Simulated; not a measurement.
The cell is AlAs in the 4H polytype structure; cell and atoms were relaxed with r2SCAN. The symmetry is P6_3mc (No. 186, hexagonal); a = 4.011 Å, c = 13.139 Å in the conventional setting, 22.88 Å³ an atom. Al is surrounded by 4 As at 2.46 Å; Al is surrounded by 4 As at 2.46–2.47 Å; As is surrounded by 4 Al at 2.46 Å; As is surrounded by 4 Al at 2.46–2.47 Å.

```xyz
8
Lattice="4.0109 0.0000 0.0000 -2.0055 3.4735 0.0000 0.0000 0.0000 13.1391" Properties=species:S:1:pos:R:3 pbc="T T T"
Al    0.0000    0.0000    0.0012
Al    0.0000    2.3157    3.2850
Al    0.0000    0.0000    6.5707
Al    2.0055    1.1578    9.8545
As    0.0000    0.0000    2.4585
As    0.0000    2.3157    5.7520
As    0.0000    0.0000    9.0281
As    2.0055    1.1578   12.3215
```

3 runs of a plane-wave code on this cell differ in the functional (and in the settings that go with it). Levels are in eV from each run's valence top; v1 is the last filled band, c1 the first empty one.

Run A, mean stress +0.1 GPa (compression positive):
```
point     v4     v3     v2     v1    c1    c2
    Γ  -0.52  -0.06   0.00   0.00  3.36  3.51
    M  -1.82  -1.78  -1.27  -0.96  2.97  2.98
    K  -2.86  -2.07  -2.07  -1.39  4.22  4.56
    A  -0.18  -0.18  -0.18  -0.18  3.53  3.53
```

Run B, mean stress 0.0 GPa (compression positive):
```
point     v4     v3     v2     v1    c1    c2
    Γ  -0.48  -0.06   0.00   0.00  2.45  2.65
    M  -1.69  -1.66  -1.19  -0.89  2.04  2.05
    K  -2.64  -1.92  -1.92  -1.30  3.25  3.54
    A  -0.17  -0.17  -0.17  -0.17  2.61  2.61
```

Run C, mean stress +0.2 GPa (compression positive):
```
point     v4     v3     v2     v1    c1    c2
    Γ  -0.50  -0.06   0.00   0.00  2.70  2.89
    M  -1.79  -1.76  -1.25  -0.94  2.32  2.32
    K  -2.80  -2.03  -2.03  -1.37  3.55  3.88
    A  -0.18  -0.18  -0.18  -0.18  2.88  2.88
```

Q: Match the runs to r2SCAN, HSE06, PBE0.

A: A is PBE0, B is r2SCAN, C is HSE06. In order of the gap: r2SCAN 2.03, HSE06 2.30, PBE0 2.96 eV.

No spin polarisation and no zero-point or thermal motion; the cell was built from a prototype and may be hypothetical.

The runs are scalar-relativistic, without spin-orbit coupling.

The program warns that its thresholds are loose for a hybrid's stress.

The meshes of the hybrids are coarse, so their gaps aren't converged to the digits shown.

Wall times with 8 atoms in the input: PBE band structure, 20 s on 2 threads; r2SCAN single point, 23 s on 2 threads; r2SCAN relaxation, 26 s on 2 threads; HSE06 single point, 69 s on one NVIDIA H100 GPU, with 2 threads; PBE0 single point, 76 s on one NVIDIA H100 GPU, with 2 threads; PBE relaxation, 77 s on 2 threads. They ran on 2 threads of AMD EPYC 7R13 (Zen 3), plus one NVIDIA H100 GPU for 2 of the runs. Launch command of the longest: `dft run input.yaml --threads 2 --pin off --max-ram 29491MiB --backend cpu --events-out ev --progress --plain --runs-dir out`. This isn't a like-for-like benchmark. The hosts were shared, so the times are rough. The program was a development build.
